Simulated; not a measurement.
A trial form of Al₆N

All numbers below come from DFT PBE, scalar-relativistic, plane waves, PAW. Cutoff 420 eV, Gaussian smearing, Γ-centred meshes. Cell and atoms relax first on a coarse mesh, the cell is then made exact in the group found at 0.06 to 0.08 Å, and last on a converged mesh; the steps can't lower the symmetry of their start. No spin polarisation.

Recipe of this trial structure of Al₆N: random cell by space group and Wyckoff sites (Cm, No. 8). The dimensions are guesses.

```
Al N
1.0
     2.87581   -3.82802    0.00000
     2.87581    3.82802    0.00000
    -2.39226    0.00000    5.02769
Al N
6 1
Direct
  0.82660 0.82660 0.27163
  0.33115 0.04648 0.26410
  0.04648 0.33115 0.26410
  0.62944 0.91049 0.91383
  0.91049 0.62944 0.91383
  0.94531 0.94531 0.86422
  0.48824 0.48824 0.25278
```

The zero of energy is the elements' standard structures at the same level (N₂ as a molecule); no fitted shifts are applied.

Task: Which structure results?

Result: The symmetry stays Cm (No. 8). The volume per atom shrinks by 1.9 %, from 15.8 to 15.5 Å³. The shortest distance goes from 1.58 Å (Al–Al) to 1.88 Å (Al–N). The end is written in a standard setting, so origin, axes and order of atoms can differ from the start's. Conventional cell: a = 5.073 Å, b = 8.847 Å, c = 5.104 Å, β = 108.6°. Around Al on a site of symmetry m lie 1 N at 1.88 Å and 12 Al at 2.80–3.14 Å; Al on a site of symmetry 1 has 1 N at 1.89 Å and 12 Al at 2.83–3.08 Å; Al on a second site of symmetry 1 has 12 Al at 2.83–3.04 Å and 4 N at 3.43–3.50 Å; Al on a second site of symmetry m is surrounded by 1 N at 1.88 Å and 12 Al at 2.80–3.14 Å; around N lie 4 Al at 1.88–1.89 Å and 12 Al at 3.39–3.50 Å.

```
Al N
1.0
     2.53657   -4.42338    0.00000
     2.53657    4.42338    0.00000
    -1.63042    0.00000    4.83673
Al N
6 1
Direct
  0.26339 0.26339 0.64901
  0.95533 0.60731 0.65288
  0.60731 0.95533 0.65288
  0.10364 0.44738 0.16604
  0.44738 0.10364 0.16604
  0.79033 0.79033 0.17860
  0.65492 0.65492 0.79007
```

Task: Give its energy and gap.

Result: The energy over the elements is −0.13 eV/atom and the gap on the 8×8×8 mesh of the 7-atom cell is 0 eV (a metal).

The last run used Gaussian smearing of 0.10 eV. A structure relaxed within its symmetry needn't be a true minimum. Another cell of the same search, in P3m1, lies 157 meV/atom lower, so this cell isn't the stable form at this level.

Wall times, where recorded: PBE single point (2 runs, 7 atoms), 16 to 17 s each; PBE cell relaxation (3 runs, 7 to 14 atoms), 53 s to 4.3 min each. They ran on one thread of Intel Xeon at 2.7 GHz. Launch command: `dft run input.yaml --threads 1 --pin off --max-ram 2560MiB --backend cpu --events-out ev --progress --plain --runs-dir out`. This isn't a like-for-like benchmark. The hosts were shared with other jobs. The program was a development build.
